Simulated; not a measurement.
Computed with an electronic-structure code, DFT PBE, scalar-relativistic, plane waves, PAW. Cutoff 420 eV, Γ-centred meshes of about 0.25 Å⁻¹ or finer for metals and 0.3 Å⁻¹ for insulators (2π included), Gaussian smearing. No spin polarisation.

All energies are static (0 K, no zero-point motion).

Two relaxed structures of Si2Mo5:

A.

```
Si Mo
1.0
     2.49847   -4.20217    0.00000
     2.49847    4.20217    0.00000
     0.00000    0.00000    4.95675
Si Mo
2 5
Direct
  0.00000 0.50000 0.00000
  0.50000 0.00000 0.00000
  0.00000 0.00000 0.74325
  0.00000 0.00000 0.25675
  0.50000 0.50000 0.00000
  0.32822 0.67178 0.50000
  0.67178 0.32822 0.50000
```

B.

```
Si Mo
1.0
    -4.72735    4.72735    2.42533
     4.72735   -4.72735    2.42533
     4.72735    4.72735   -2.42533
Si Mo
4 10
Direct
  0.16819 0.66819 0.83639
  0.33181 0.16819 0.50000
  0.83181 0.33181 0.16361
  0.66819 0.83181 0.50000
  0.75000 0.25000 0.50000
  0.25000 0.75000 0.50000
  0.21557 0.92638 0.14196
  0.42638 0.71557 0.14196
  0.07362 0.21557 0.28919
  0.28442 0.42638 0.71081
  0.57362 0.28442 0.85804
  0.78443 0.07362 0.85804
  0.92638 0.78443 0.71081
  0.71557 0.57362 0.28919
```

**Question.** Which would you expect to be lower, and how large is the difference?

**Answer.** A is lower, by 63 meV/atom. A has space group Cmmm (No. 65), 14.9 Å³/atom and no gap on its mesh; B has space group I4/mcm (No. 140), 15.5 Å³/atom and no gap. Counting Mo atoms around Si (those within 1.25 times the shortest such distance or 1.15 times the sum of covalent radii, 1.27 where that leaves under three; a plus sign parts nearer from farther groups), A has Si 2+8 and B has Si 6+4. A holds Si–Si chains (shortest 2.50 Å); in B the shortest Si–Si distance is 3.27 Å. The denser one is the lower, and pressure would at first widen the difference. Both come from trial cells of a structure search.

Trial moments fell under 0.15 μB along the way in Cmmm and I4/mcm; another start might hold them. With atoms moved at random, A came back. B had no clear such test and can be a saddle point.

Wall times, where recorded: PBE single point (2 runs, 7 to 14 atoms), 22 to 70 s each on one thread; PBE cell relaxation (2 runs, 7 to 14 atoms), 2 to 9.1 min each on one thread; PBE phonon run, 27 min on 3 threads. They ran on Arm Neoverse V2. Launch command of the longest: `dft run input.yaml --threads 3 --pin off --max-ram 7680MiB --backend cpu --events-out ev --progress --plain --runs-dir out`. The times give a sense of scale, and aren't a controlled comparison. The hosts were shared with other jobs. The program was a development build.
